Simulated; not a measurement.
**Calculated field gradients at the nuclei for ZrO₂ at a changed volume**

The cell is a structure deposited in the COD, relaxed with PBE at fixed cell and then changed (volume scaled by 0.98, ions relaxed).

```cif
data_ZrO2
_symmetry_space_group_name_H-M 'Pca2_1'
_symmetry_Int_Tables_number 29
_cell_length_a 5.2247
_cell_length_b 5.0340
_cell_length_c 5.0429
_cell_angle_alpha 90.000
_cell_angle_beta 90.000
_cell_angle_gamma 90.000
loop_
_atom_site_label
_atom_site_type_symbol
_atom_site_symmetry_multiplicity
_atom_site_Wyckoff_symbol
_atom_site_fract_x
_atom_site_fract_y
_atom_site_fract_z
Zr Zr 4 a 0.9685 0.7320 0.7558
O5 O 4 a 0.6276 0.9240 0.8846
O9 O 4 a 0.7635 0.4580 0.0036
```

One atom of each set is listed.

Level of theory: DFT, PBE, plane waves and PAW, scalar-relativistic, 420 eV cutoff, Γ-centred 6×6×6 k-points, Fermi–Dirac smearing 0.02 eV.

V_zz is the principal component of the electric field gradient with the largest magnitude, η = (V_xx − V_yy)/V_zz and C_Q = eQV_zz/h.

Zr-91: I = 5/2, Q = -176.0 mb; O-17: I = 5/2, Q = -25.58 mb. Nuclear quadrupole moments: year-2017 set (Pyykkö).

Question: Which values are expected at the nuclei?

Answer: 

```csv
site,atoms,first shell,V_zz (10²¹ V/m²),η,C_Q (MHz)
Zr,4,7 O at 2.03–2.23 Å,5.13,0.53,-21.8
O5,4,3 Zr at 2.03–2.17 Å; also 1 Zr at 3.31 Å,-2.54,0.75,1.57
O9,4,4 Zr at 2.12–2.23 Å,2.17,0.28,-1.34
```

Without spin–orbit coupling (the program notes it for Zr) the gradients can shift by some per cent, and by up to a factor of two, as the program warns. At this changed cell the PBE pressure is 10 GPa.

The run behind this (12 atoms in its input) took 14 s of wall time on 4 threads of AMD EPYC 9R45 (Zen 5), with a peak memory of 0.87 GiB. Command: `dft run input.yaml --threads 4 --pin off --max-ram 8192MiB --backend cpu --events-out ev --progress --plain --runs-dir out`. The host was shared with other jobs. The program was a development build.
